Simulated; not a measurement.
Crystal: CuO.

```
CELL_PARAMETERS angstrom
3.17550 0.00000 0.00000
0.00000 3.17550 0.00000
0.00000 0.00000 4.64953
ATOMIC_POSITIONS crystal
Cu 0.00000 0.00000 0.00000
Cu 0.50000 0.50000 0.00000
O 0.50000 0.00000 0.26700
O 0.00000 0.50000 0.73300
```

The cell was built by a generator and needn't be a form met in nature.

Base run:

```yaml
Program: an electronic-structure code
Functional: PBE
Potentials_or_basis: built-in PAW
Cutoff: "420 eV (not typed: the program's choice for these potentials)"
k_mesh: 8 × 8 × 6
Occupations: fermi-dirac, width 0.05 eV
Spin: no spin polarisation
Hubbard_terms: Cu d U = 4 eV
```

Its results: band gap on the k mesh none (metal or under the smearing width); pressure 18.3 GPa; largest force 0.460 eV/Å.

Q: After a change of settings the same cell gave: band gap on the k mesh none (metal or under the smearing width); pressure 19.4 GPa; largest force 0.200 eV/Å. Which change was it?
A. hubbard terms from Cu d U = 4 eV to Cu d U = 6 eV
B. hubbard terms from Cu d U = 4 eV to none; hubbard projectors from ortho-atomic (the default) to none
C. hubbard terms from Cu d U = 4 eV to Cu d U = 3 eV

A: A.

Caveats: the run has no spin polarisation; U without spin polarisation on a metal has little footing.

Wall times with 4 atoms in the input: PBE band structure, 5.6 s; PBE+U band structure (7 runs), 6.3 to 7.9 s each. They ran on 2 threads of AMD EPYC 7B13 (Zen 3). Launch command: `dft run input.yaml --threads 2 --pin off --max-ram 5632MiB --backend cpu --events-out ev --progress --plain --runs-dir out`. This isn't a like-for-like benchmark. The hosts were shared, and the program was a development build.
